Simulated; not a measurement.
TbZn in the CsCl-type structure

Computed with an electronic-structure code (plane waves, PAW, 420 eV cutoff): PBE+U (U_eff = 6 eV on Tb 4f), scalar-relativistic, collinear spin, Γ-centred 8×8×8 mesh, 0.05 eV Gaussian smearing. The datasets are the program's generated set soft_2.

```cif
data_structure
_symmetry_space_group_name_H-M 'Pm-3m'
_symmetry_Int_Tables_number 221
_cell_length_a 3.5778
_cell_length_b 3.5778
_cell_length_c 3.5778
_cell_angle_alpha 90.000
_cell_angle_beta 90.000
_cell_angle_gamma 90.000
_cell_volume 45.80
loop_
_atom_site_label
_atom_site_type_symbol
_atom_site_symmetry_multiplicity
_atom_site_Wyckoff_symbol
_atom_site_fract_x
_atom_site_fract_y
_atom_site_fract_z
_atom_site_occupancy
Tb1 Tb 1 a 0.00000 0.00000 0.00000 1
Zn1 Zn 1 b 0.50000 0.50000 0.50000 1
```

The start was a prototype's sites filled with these elements; the Crystallography Open Database holds the compound in this structure.

Magnetic state: ferromagnetic, site spin moments Tb 6.28 μB.

**Question.** Which orbitals carry the states at the Fermi level, and how many states are there?

**Answer.** Within 0.1 eV of it: Tb 5d 93 % (shares among the projected shells). The Fermi level sits on a steep edge: the density of states is 1.8, 1.4 and 1.2 states/eV per cell at −0.1, 0 and +0.1 eV.

Density of states (tetrahedra, averaged over 0.5 eV; states/eV per cell of 2 atoms; energy in eV from the Fermi level; projections on Löwdin-orthogonalised atomic orbitals, summed over sites):

```
    E  total  Tb 4f down  Zn 3d down  Zn 3d up  Tb 5d up  Tb 5d down
-7.60    2.0         0.0         0.0       0.1       0.0         0.0
-7.10   16.0         0.0         8.0       7.6       0.1         0.1
-6.60    4.1         0.0         1.8       2.2       0.0         0.0
-6.10    0.2         0.0         0.0       0.0       0.0         0.0
-5.60    0.3         0.0         0.0       0.0       0.0         0.0
-5.10    0.4         0.0         0.0       0.0       0.1         0.0
-4.60    2.5         1.8         0.0       0.0       0.1         0.1
-4.10    1.4         0.1         0.0       0.0       0.4         0.2
-3.60    0.7         0.0         0.0       0.0       0.1         0.3
-3.10    0.3         0.0         0.0       0.0       0.1         0.1
-2.60    0.3         0.0         0.0       0.0       0.1         0.1
-2.10    0.5         0.0         0.0       0.0       0.2         0.1
-1.60    1.1         0.0         0.0       0.0       0.6         0.2
-1.10    1.5         0.0         0.0       0.0       0.5         0.6
-0.60    1.4         0.0         0.0       0.0       0.6         0.5
-0.10    1.7         0.0         0.0       0.0       1.0         0.4
 0.40    1.1         0.0         0.0       0.0       0.2         0.7
 0.90    1.7         0.0         0.0       0.0       0.8         0.5
 1.40    1.3         0.1         0.0       0.0       0.6         0.3
 1.90    7.2         5.2         0.0       0.0       0.7         0.8
 2.40    8.4         6.4         0.0       0.0       0.6         0.8
 2.90    2.1         0.2         0.0       0.0       0.8         0.6
 3.40    1.2         0.0         0.0       0.0       0.5         0.4
 3.90    1.7         0.0         0.0       0.0       0.4         0.9
 4.40    1.0         0.0         0.0       0.0       0.2         0.4
 4.90    1.2         0.0         0.0       0.0       0.1         0.3
 5.40    1.4         0.0         0.0       0.0       0.3         0.2
 5.90    1.2         0.0         0.0       0.0       0.3         0.1
```

Scalar-relativistic only: spin–orbit splittings of the heavy atoms' levels are missing. The run wasn't fully tested for a lower electronic state. Site moments are of spin, integrated over atomic spheres.

The run behind this (2 atoms in its input, 2 SCF iterations) took 15 s of wall time on 2 threads of Arm Neoverse V1, with a peak memory of 0.47 GiB. Command: `dft run input.yaml --threads 2 --pin off --max-ram 2662MiB --backend cpu --events-out ev --progress --plain --runs-dir out`. The host was shared with other jobs. The program was a development build.
